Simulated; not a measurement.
Input

```yaml
crystal:
  lattice:
    - [-1.5401095805, 1.5401095805, 1.5401095805]
    - [1.5401095805, -1.5401095805, 1.5401095805]
    - [1.5401095805, 1.5401095805, -1.5401095805]
  atoms:
    - { symbol: Si, position: [0.0, 0.0, 0.0] }
hamiltonian:
  xc: pbe
  pseudopotentials:
    kind: paw_fr
    paw:
      Si: "pseudopotentials/Si.paw"
basis:
  ecutwfc: 420
  fft_grid_basis: typed
kpoints:
  mp_grid: { grid: [14, 14, 14], shift: [0, 0, 0] }
magnetization:
  noncollinear: true
  spin_orbit: true
scf:
  occupations: { method: fermi_dirac, width: 0.1 }
```

and its output:

```
Engine: dft, x86_64-unknown-linux-gnu
Pseudopotentials: kind: paw_fr
Pseudopotential: Si, paw_fr, valence charge 4, recommended cutoff 420 eV (normal) 
Functional definition: PBE
  parameter kappa = 0.804
  parameter beta = 0.06672455060314922
  exchange = pbe_x(kappa = kappa, mu = beta*pi^2/3)
  correlation = pbe_c(beta = beta)
non-collinear run that drives no moment, with spin-orbit: no starting moment large enough to seed its density (crystal.atoms[].spin), no starting occupations that ask for one, no magnetisation constraint and no magnetic field, so the semilocal B_xc is pinned to zero
Crystal: 1 atoms, lattice volume = 14.612 Å³
Basis set: ecut = 420 eV, 321 PW (Γ)
Bands: 12, of which v1, the nominal top of the filled ones, is band 4 counted from 1 (3 counted from 0)
Symmetry: 48 space group operations + 48 with time reversal
Magnetic group: BNS 229.141 (UNI 1643), of the structure as read, at distance tolerance 2.4e-5 Å
k-points: 104 of 2744
Projection manifold: j_resolved (fully-relativistic pseudo-atomic orbitals)
Non-local potential: Si, projectors of the file, l = 0: 2, l = 1: 4, l = 2: 4
PAW form: soft (Blöchl's): semilocal exchange-correlation on the pseudo side does not see the compensation charge
PAW one-centre angular grid: Si, 110 points (default); XC on 64 Gauss nodes
Initial density: superposition of atomic densities (chi_scale 0.1, normalization cell)
Initial wavefunctions: pseudopotential atomic-orbital guess
Functional: x = pbe(κ = 0.804, μ = 0.2195149727645171), c = pbe(β = 0.06672455060314922)
SCF iter   1: F=—  HF=-635.321043 eV  |F-HF|=—  |Δ(HF+E_count)|=         —  Δρ=1.99e-2  dr2=4.99e-2  dr2_m=0.00e0 (ungated)  ethr=3.10e-3  |M|=0.00e0 ∫|m|=0.00e0 μB  |m|>n=0.0e0 m-floor=0.0e0 τ_xc=0.0e0  β_m=0.30  ⟨swp⟩=5.2  Hψ=5127  notcnv=0  defer=4
SCF iter   2: F=—  HF=-635.312295 eV  |F-HF|=—  |Δ(HF+E_count)|=   8.75e-3  Δρ=1.34e-2  dr2=2.21e-2  dr2_m=0.00e0 (ungated)  ethr=1.25e-3  |M|=0.00e0 ∫|m|=0.00e0 μB  |m|>n=0.0e0 m-floor=0.0e0 τ_xc=0.0e0  β_m=0.60  ⟨swp⟩=1.1  Hψ=1048  notcnv=0  defer=8
SCF iter   3: F=—  HF=-635.306071 eV  |F-HF|=—  |Δ(HF+E_count)|=   6.22e-3  Δρ=6.52e-4  dr2=3.37e-5  dr2_m=0.00e0 (ungated)  ethr=5.51e-4  |M|=0.00e0 ∫|m|=0.00e0 μB  |m|>n=0.0e0 m-floor=0.0e0 τ_xc=0.0e0  β_m=0.80  ⟨swp⟩=3.0  Hψ=957  notcnv=0  defer=26
SCF iter   4: F=—  HF=-635.306082 eV  |F-HF|=—  |Δ(HF+E_count)|=   1.13e-5  Δρ=1.35e-4  dr2=1.14e-6  dr2_m=0.00e0 (ungated)  ethr=8.43e-7  |M|=0.00e0 ∫|m|=0.00e0 μB  |m|>n=0.0e0 m-floor=0.0e0 τ_xc=0.0e0  β_m=0.88  ⟨swp⟩=2.0  Hψ=717  notcnv=0  defer=26
SCF iter   5: F=-635.306083 eV  HF=-635.306083 eV  |F-HF|=4.91e-10  |Δ(HF+E_count)|=   7.76e-7  Δρ=2.48e-6  dr2=3.68e-10  dr2_m=0.00e0 (ungated)  ethr=2.50e-9  |M|=0.00e0 ∫|m|=0.00e0 μB  |m|>n=0.0e0 m-floor=0.0e0 τ_xc=0.0e0  ⟨swp⟩=2.0  Hψ=1053  notcnv=0
SCF 1 converged in 5 iterations: F = -635.306083 eV  dr2 = 3.68e-10
SCF converged after 5 iterations
Magnetization: |M| = 0.0000 μB,  M = (+0.0000, +0.0000, +0.0000) μB
Absolute magnetization: 0.0000 μB (∫|m|)
  site 0: m = (+0.0000, +0.0000, +0.0000) μB, |m| = 0.0000 μB  (R = 1.10 Å)
Free energy (F): -635.306083 eV
Harris-Foulkes:  -635.306083 eV  (|F-HF|=4.91e-10)
Internal energy: -635.293659 eV  (E = F + TS)
E sigma→0 (E₀):  -635.299871 eV
Entropy (-TS):   -0.012424 eV (-12.424 meV/atom)
Fermi energy:    10.501799 eV
--- Per-component energies (eV) ---
  E_band       = 19.673384
  E_kinetic    = 40.800754
  E_local      = 2.285467  (includes V_loc(G=0)·N_el)
  E_nonlocal   = 25.416888
  E_hartree    = 0.403397
  E_xc         = -55.966280
  E_vxc        = -47.760684  (∫ρ·V_xc dr)
  E_paw        = -512.130144  (= ΣΔE_a)
  E_vpaw       = -1.875820  (= ΣTr[D̂ρ^β])
  E_aug_tail   = 0.000008  (compensation charges beyond the density's cutoff)
  E_ewald      = -136.103748
  E_smearing   = -0.012424  (= −TS)
  E_closure    = -0.000000  (closes the sum)
  Σ components = -635.306083   (vs F -635.306083, Δ=0.00e0)
```

Command:

```sh
dft run input.yaml --threads 1 --pin off --max-ram 3584MiB --backend cpu --events-out ev --progress --plain --runs-dir out
```

On 1 thread of Intel(R) Xeon(R) Platinum 8259CL CPU @ 2.50GHz (Skylake/Cascade Lake) (shared host) this took about 3.3 s of wall time and 3.3 s of CPU time.
